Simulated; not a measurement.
A strain series on InP (wurtzite) with r2SCAN; the unstrained cell is the r2SCAN minimum. No spin polarisation and no zero-point or thermal motion; the cell was built from a prototype and may be hypothetical.

Input of the unstrained run:
```yaml
crystal:
  lattice:
    - [4.1702585898, 0.0, 0.0]
    - [-2.0851292949, 3.6115498791, 0.0]
    - [0.0, 0.0, 6.8448796908]
  atoms:
    - { symbol: In, position: [0.3333333333, 0.6666666667, 0.0002475797] }
    - { symbol: In, position: [0.6666666667, 0.3333333333, 0.5002475797] }
    - { symbol: P, position: [0.3333333333, 0.6666666667, 0.3747524203] }
    - { symbol: P, position: [0.6666666667, 0.3333333333, 0.8747524203] }
kpoints:
  mp_grid: { grid: [12, 12, 4] }
  band_path:
    path:
      - [0.0, 0.0, 0.0]
      - [0.5, 0.0, 0.0]
      - [0.3333333333, 0.3333333333, 0.0]
      - [0.0, 0.0, 0.5]
      - [0.5, 0.0, 0.5]
      - [0.3333333333, 0.3333333333, 0.5]
    npoints: 1
hamiltonian:
  xc: r2scan
scf:
  occupations: { method: fixed }
  n_extra_bands: 5
output:
  forces: true
  stress: true
  eigenvalues: true
  write_density: true
  write_potential: true
  elf: true
  volumetric_format: npy
```

Its main results, and the levels near the gap at the points of the path (eV from the Fermi energy, bands numbered from 0, names kept under strain):
```
Crystal: 4 atoms, lattice volume = 103.091 Å³
Basis set: ecut = 500 eV, 2623 PW (Γ)
Symmetry: 12 space group operations
Space group: P63mc (ITA 186)
k-points: 57 of 576 (time reversal used)
Free energy (F): -12743.459293 eV
Fermi energy:    6.563729 eV
--- Forces (eV/Å), atoms counted from 1 ---
  atom   1  In      0.00000      0.00000    -0.00311
  atom   2  In      0.00000      0.00000    -0.00311
  atom   3  P       0.00000      0.00000      0.00310
  atom   4  P       0.00000      0.00000      0.00310
--- Stress (GPa, compression-positive) ---
       -0.048720       0.000000       0.000000
        0.000000      -0.048720       0.000000
        0.000000       0.000000       0.000615
  P = ⅓ Tr σ = -0.0323 GPa (-0.323 kbar)
```
```tsv
point	band_15	band_16	band_17	band_18	band_19	band_20
Γ	-0.108	0.000	0.000	1.096	1.548	4.280
M	-2.358	-1.956	-1.013	2.117	2.874	3.924
K	-2.567	-2.567	-2.335	2.831	4.625	4.625
A	-0.569	-0.569	-0.569	2.139	2.139	4.887
L	-1.829	-1.776	-1.776	2.048	2.048	3.620
H	-3.267	-1.478	-1.478	2.862	2.862	4.950
```

Epitaxial +0.5 % in the xy plane, free normal strain -0.28 %. The input changes in these blocks:
```yaml
crystal:
  lattice:
    - [4.1911098827, 0.0, 0.0]
    - [-2.0955549414, 3.6296076285, 0.0]
    - [0.0, 0.0, 6.8255832177]
  atoms:
    - { symbol: In, position: [0.3333333333, 0.6666666667, -0.0004161004] }
    - { symbol: In, position: [0.6666666667, 0.3333333333, 0.4995838996] }
    - { symbol: P, position: [0.3333333333, 0.6666666667, 0.3754161004] }
    - { symbol: P, position: [0.6666666667, 0.3333333333, 0.8754161004] }
```

```
Crystal: 4 atoms, lattice volume = 103.831 Å³
Basis set: ecut = 500 eV, 2647 PW (Γ)
Symmetry: 12 space group operations
Space group: P63mc (ITA 186)
k-points: 57 of 576 (time reversal used)
Free energy (F): -12743.456703 eV
Fermi energy:    6.460253 eV
--- Forces (eV/Å), atoms counted from 1 ---
  atom   1  In      0.00000      0.00000    -0.00243
  atom   2  In      0.00000      0.00000    -0.00243
  atom   3  P       0.00000      0.00000      0.00242
  atom   4  P       0.00000      0.00000      0.00242
--- Stress (GPa, compression-positive) ---
       -0.762426       0.000000       0.000000
        0.000000      -0.762426       0.000000
        0.000000       0.000000       0.022057
  P = ⅓ Tr σ = -0.5009 GPa (-5.009 kbar)
```
```tsv
point	band_15	band_16	band_17	band_18	band_19	band_20
Γ	-0.060	0.000	0.000	1.078	1.467	4.262
M	-2.347	-1.908	-0.995	2.092	2.883	3.975
K	-2.521	-2.521	-2.285	2.895	4.622	4.622
A	-0.573	-0.573	-0.573	2.081	2.081	4.868
L	-1.765	-1.762	-1.762	2.073	2.073	3.638
H	-3.221	-1.416	-1.416	2.905	2.905	5.010
```

r2SCAN: the gap goes from 1.096 to 1.078 eV (-0.018 eV); with r2SCAN the top three valence levels at Γ, grouped 2+1 from the top over 108 meV, become 2+1 over 60 meV.

Uniaxial +3.0 % along z, other directions held. The input changes in these blocks:
```yaml
crystal:
  lattice:
    - [4.1702585898, 0.0, 0.0]
    - [-2.0851292949, 3.6115498791, 0.0]
    - [0.0, 0.0, 7.0502260815]
  atoms:
    - { symbol: In, position: [0.3333333333, 0.6666666667, 0.0022634233] }
    - { symbol: In, position: [0.6666666667, 0.3333333333, 0.5022634233] }
    - { symbol: P, position: [0.3333333333, 0.6666666667, 0.3727365767] }
    - { symbol: P, position: [0.6666666667, 0.3333333333, 0.8727365767] }
```

```
Crystal: 4 atoms, lattice volume = 106.184 Å³
Basis set: ecut = 500 eV, 2695 PW (Γ)
Symmetry: 12 space group operations
Space group: P63mc (ITA 186)
k-points: 57 of 576 (time reversal used)
Free energy (F): -12743.421486 eV
Fermi energy:    6.257054 eV
--- Forces (eV/Å), atoms counted from 1 ---
  atom   1  In      0.00000      0.00000    -0.00082
  atom   2  In      0.00000      0.00000    -0.00082
  atom   3  P       0.00000      0.00000      0.00081
  atom   4  P       0.00000      0.00000      0.00081
--- Stress (GPa, compression-positive) ---
       -0.980516       0.000000       0.000000
        0.000000      -0.980516       0.000000
        0.000000       0.000000      -3.820748
  P = ⅓ Tr σ = -1.9273 GPa (-19.273 kbar)
```
```tsv
point	band_15	band_16	band_17	band_18	band_19	band_20
Γ	-0.277	0.000	0.000	0.802	1.707	4.333
M	-2.214	-1.952	-1.004	2.219	2.660	3.742
K	-2.521	-2.521	-2.336	2.740	4.350	4.350
A	-0.505	-0.505	-0.505	2.173	2.173	4.937
L	-1.918	-1.687	-1.687	1.894	1.894	3.577
H	-3.179	-1.571	-1.571	2.606	2.606	4.737
```

r2SCAN: the gap goes from 1.096 to 0.802 eV (-0.294 eV); with r2SCAN the top three valence levels at Γ, grouped 2+1 from the top over 108 meV, become 2+1 over 277 meV.

Another run changes these blocks:
```yaml
crystal:
  lattice:
    - [4.0034482462, 0.0, 0.0]
    - [-2.0017241231, 3.4670878839, 0.0]
    - [0.0, 0.0, 6.5710845031]
  atoms:
    - { symbol: In, position: [0.3333333333, 0.6666666667, 0.0004830293] }
    - { symbol: In, position: [0.6666666667, 0.3333333333, 0.5004830293] }
    - { symbol: P, position: [0.3333333333, 0.6666666667, 0.3745169707] }
    - { symbol: P, position: [0.6666666667, 0.3333333333, 0.8745169707] }
output:
  forces: true
  stress: true
  eigenvalues: true
```

```
Crystal: 4 atoms, lattice volume = 91.209 Å³
Basis set: ecut = 500 eV, 2309 PW (Γ)
Symmetry: 12 space group operations
Space group: P63mc (ITA 186)
k-points: 57 of 576 (time reversal used)
Free energy (F): -12743.098410 eV
Fermi energy:    8.204305 eV
--- Forces (eV/Å), atoms counted from 1 ---
  atom   1  In      0.00000      0.00000    -0.00050
  atom   2  In      0.00000      0.00000    -0.00050
  atom   3  P       0.00000      0.00000      0.00049
  atom   4  P       0.00000      0.00000      0.00049
--- Stress (GPa, compression-positive) ---
       10.778083       0.000000       0.000000
        0.000000      10.778083       0.000000
        0.000000       0.000000      11.202066
  P = ⅓ Tr σ = 10.9194 GPa (109.194 kbar)
```
```tsv
point	band_15	band_16	band_17	band_18	band_19	band_20
Γ	-0.138	0.000	0.000	1.822	1.828	4.247
M	-2.813	-2.384	-1.210	2.029	3.191	3.887
K	-3.069	-3.069	-2.792	2.489	5.141	5.141
A	-0.687	-0.687	-0.687	2.487	2.487	4.891
L	-2.157	-2.126	-2.126	2.115	2.115	3.549
H	-3.897	-1.770	-1.770	3.035	3.035	4.892
```

Question: Which strain is this, and what did it do?

Answer: Isotropic -4.0 % on every length, atoms relaxed again. r2SCAN: the gap goes from 1.096 to 1.822 eV (+0.726 eV); with r2SCAN the top three valence levels at Γ, grouped 2+1 from the top over 108 meV, become 2+1 over 138 meV.

Spin-orbit coupling is left out, which matters wherever the heavy atoms make up the band edges.

The splittings at Γ are without spin-orbit coupling, which regroups them where it is of like size or larger.

Run times: 4 timed runs behind this (r2SCAN single point; inputs of 4 atoms) took 5.7 to 8.1 s of wall time each, on 2 threads (processor not recorded). Launch command: `dft run input.yaml --threads 2 --pin off --max-ram 2211MiB --backend cpu --events-out ev --progress --plain --runs-dir out`. The program was a development build.
